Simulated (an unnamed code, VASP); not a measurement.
Two plane-wave programs on SiH10C2

```
C H Si
1.0
     8.46793    0.00000    0.00000
     0.00000    8.46793    0.00000
     0.00000    0.00000    8.46793
C H Si
6 30 3
Direct
  0.16781 0.19349 0.68150
  0.18730 0.32206 0.55736
  0.13846 0.65992 0.07907
  0.12138 0.65058 0.90041
  0.65602 0.88546 0.77093
  0.67075 0.89103 0.59189
  0.21674 0.23026 0.79455
  0.04371 0.16484 0.70033
  0.22812 0.08498 0.64694
  0.13874 0.28538 0.44367
  0.12668 0.43024 0.59219
  0.31158 0.35134 0.53955
  0.12884 0.78104 0.12054
  0.04762 0.59010 0.13851
  0.25225 0.61470 0.11758
  0.12612 0.52799 0.85997
  0.00906 0.69973 0.86045
  0.21549 0.71506 0.84021
  0.62893 0.00149 0.82020
  0.56197 0.80538 0.80779
  0.76565 0.84536 0.82590
  0.69676 0.77421 0.54360
  0.56149 0.93251 0.53733
  0.76552 0.97028 0.55531
  0.44025 0.35043 0.24356
  0.29020 0.10971 0.24093
  0.21804 0.32614 0.06917
  0.45285 0.17557 0.01652
  0.03288 0.01137 0.12409
  0.94391 0.27655 0.17558
  0.85709 0.13894 0.94098
  0.76156 0.05690 0.19736
  0.71619 0.50075 0.81505
  0.49674 0.57025 0.98445
  0.68901 0.38032 0.07211
  0.76129 0.65390 0.05340
  0.35028 0.24029 0.14285
  0.89805 0.12165 0.10973
  0.66606 0.52694 0.98063
```

Alike in both runs: functional r2SCAN; dispersion D3(BJ); k mesh 1 × 1 × 1; occupations fermi-dirac, width 0.05 eV; no spin polarisation.

The unnamed code relaxed the structure, and its values are those at the end. VASP's run is a single point on that final structure, the one shown.

```csv
,VASP,unnamed code
version,VASP 6.6.1,unnamed code
potentials or method,"VASP PAW PBE potentials, release 64 (C, H, Si)","scalar-relativistic, plane waves, PAW"
plane-wave cutoff (eV),520,500
valence electrons in the cell,66,66
```

The unnamed code gave:

* rms of the force components (eV/Å): 0.035
* dispersion energy (meV/atom): -15.8

Task: Which values does VASP return?

Result: rms of the force components (eV/Å): 0.038; dispersion energy (meV/atom): -15.8.

The unnamed code warned: «dispersion_damping_borrowed».

Caveats: the PAW data sets were made with another functional, which shifts forces and pressure a little (VASP). r2SCAN opens gaps a little over a GGA but as a rule still falls short of measured ones.

Time and hardware:

- unnamed code: 71 s of wall time on 1 thread of an AMD EPYC 9R14 (Zen 4), started by `dft run input.yaml --threads 1 --pin off --max-ram 3072MiB --backend cpu --events-out ev --progress --plain --runs-dir out`.

Each run was timed once on a shared host, so it is rough. The unnamed code's time covers its whole relaxation, of 5 steps. The unnamed code was a development build. These times show the scale of the cost.
